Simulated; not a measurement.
**Calculated with an electronic-structure code: Al2CdS4, relaxation**

Input:

```yaml
crystal:
  lattice:
    - [0.0, 5.433367, 0.0]
    - [5.433367, 0.0, 0.0]
    - [2.716684, 2.716684, -5.048579]
  atoms:
    - { symbol: S, position: [0.405, 0.405, 0.73] }
    - { symbol: S, position: [0.595, 0.135, 0.27] }
    - { symbol: S, position: [0.865, 0.865, 0.73] }
    - { symbol: S, position: [0.135, 0.595, 0.27] }
    - { symbol: Al, position: [0.75, 0.25, 0.5] }
    - { symbol: Al, position: [0.5, 0.5, 0.0] }
    - { symbol: Cd, position: [0.0, 0.0, 0.0] }
  symmetry: { tolerance: 0.0003 }
kpoints:
  mp_grid: { grid: [5, 5, 5], shift: [0, 0, 0] }
magnetization:
  spin_polarized: false
scf:
  occupations: { method: fermi_dirac, width: 0.0921 }
  lower_state_search: "off"
hamiltonian:
  pseudopotentials: { kind: paw }
  xc: r2scan
basis:
  ecutwfc: 500
  fft_grid_basis: typed
relax:
  max_steps: 80
output:
  forces: true
  stress: true
  eigenvalues: true
  bader: true
  populations: true
  elf: true
  write_potential: true
  volumetric_format: npy
  dos:
    e_range: [-12, 8]
    de: 0.05
    projected: { site_lists: { Al: [Al], Cd: [Cd], S: [S] } }
  write_density: true
checkpoint:
  read: saved_state
```

The command:

```bash
dft run input.yaml --threads 2 --pin off --max-ram 2560MiB --backend cpu --events-out ev --progress --plain --runs-dir out
```

Origin of the cell: a known structure type with other elements, at an estimated volume, so it need not be a known compound.

The saved state is a converged single point of the same cell.

Steps:

```
step  ΔF (meV/atom)  max force component (eV/Å)  SCF iterations  step was
   1            0.0                       0.276               5  accepted
   2           -2.1                       0.036               4  accepted
   3           -2.1                       0.006               4  accepted
```

Before:

Space group I-4 (No. 82); the run's cell has a = 5.433 Å, b = 5.433 Å, c = 6.344 Å, α = 64.65°, β = 64.65°, γ = 90.00°. Shortest distances: Al–S 2.23 Å, Cd–S 2.48 Å, S–S 3.53 Å.

The relaxed structure.

Space group I-4 (No. 82); the run's cell has a = 5.433 Å, b = 5.433 Å, c = 6.344 Å, α = 64.65°, β = 64.65°, γ = 90.00°. Shortest distances: Al–S 2.24 Å, Cd–S 2.50 Å, S–S 3.52 Å.

```
CELL_PARAMETERS angstrom
0.00000 5.43337 0.00000
5.43337 0.00000 0.00000
2.71668 2.71668 -5.04858
ATOMIC_POSITIONS crystal
S 0.40801 0.40947 0.72507
S 0.59053 0.13308 0.27493
S 0.86692 0.86547 0.72507
S 0.13453 0.59199 0.27493
Al 0.75000 0.25000 0.50000
Al 0.50000 0.50000 0.00000
Cd 0.00000 0.00000 0.00000
```

* Free energy lowered by: 2.1 meV/atom
* Final pressure: 3.26 GPa
* Relaxation steps listed: 3

Caveats: the SCF threshold is looser than advised for a stress; the relaxation held the start's symmetry, so the end may be a saddle point.

It ran for 48 s of wall time on 2 CPU thread(s) of a shared host, from a saved density.
